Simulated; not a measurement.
# RbCdF3: the cost of one run

All numbers below are computed with an electronic-structure code (DFT PBEsol, plane waves, PAW, scalar-relativistic, no spin polarisation).

**1. Starting point**

The cell holds 5 atoms (CdF3Rb): a = 4.511 Å, b = 4.511 Å, c = 4.511 Å, α = 90.00°, β = 90.00°, γ = 90.00°.

As a file:

```
CELL_PARAMETERS angstrom
4.51050 0.00000 0.00000
0.00000 4.51050 0.00000
0.00000 0.00000 4.51050
ATOMIC_POSITIONS crystal
Rb 0.00000 0.00000 0.00000
Cd 0.50000 0.50000 0.50000
F 0.00000 0.50000 0.50000
F 0.50000 0.00000 0.50000
F 0.50000 0.50000 0.00000
```

**2. Dynamics**

Input file input.yaml:

```yaml
crystal:
  lattice:
    - [4.510504, 0.0, 0.0]
    - [0.0, 4.510504, 0.0]
    - [0.0, 0.0, 4.510504]
  atoms:
    - { symbol: Rb, position: [0.0, 0.0, 0.0] }
    - { symbol: Cd, position: [0.5, 0.5, 0.5] }
    - { symbol: F, position: [0.0, 0.5, 0.5] }
    - { symbol: F, position: [0.5, 0.0, 0.5] }
    - { symbol: F, position: [0.5, 0.5, 0.0] }
kpoints:
  mp_grid: { grid: [3, 3, 3] }
magnetization:
  spin_polarized: false
scf:
  occupations: { method: fermi_dirac, width: 0.1 }
hamiltonian:
  pseudopotentials: { kind: paw }
  xc: pbesol
basis:
  ecutwfc: 420
md:
  timestep: 1.5
  n_steps: 40
  ensemble: nvt_langevin
  temperature: 600.0
  initial_velocities: maxwell_boltzmann
  seed: 446280
```

Run with:

```bash
$ dft run input.yaml --threads 2 --pin off --max-ram 2560MiB --backend cpu --events-out ev --progress --plain --runs-dir out
```

What time and memory should one allow on 2 threads of Arm Neoverse V1, shared host?

About 57 s, with a peak of 0.34 GiB.
